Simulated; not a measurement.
## What a trial cell of K relaxes into

These are results of DFT PBE, scalar-relativistic, plane waves, PAW, not measurements. Cutoff 420 eV, Γ-centred k mesh, Gaussian smearing, no spin polarisation in the final step.

This is the end of a relaxation of cell and atoms.

```xyz
1
Lattice="-2.3995 2.4198 3.1784 2.3995 -2.4198 3.1784 2.3995 2.4198 -3.1784" Properties=species:S:1:pos:R:3 pbc="T T T"
K     2.3995    0.0000    0.0000
```

(1) What space group does it have?

(2) Is it a metal?

Results:

(1) Immm (No. 71). Conventional cell: a = 4.799 Å, b = 4.840 Å, c = 6.357 Å. K is coordinated by 12 K at 4.66–4.84 Å.

(2) Yes, bands cross the Fermi level on the 6×6×6 mesh.

The final run used a 6×6×6 mesh on its 6-atom cell and 0.10 eV smearing. The cell came from a trial start, so K may not exist in this structure.

Of two timed runs behind this (PBE cell relaxation; inputs of 6 atoms), the shorter took 2.3 min of wall time and the longer 2.8 min, on 4 threads (processor not recorded). The program was a development build.
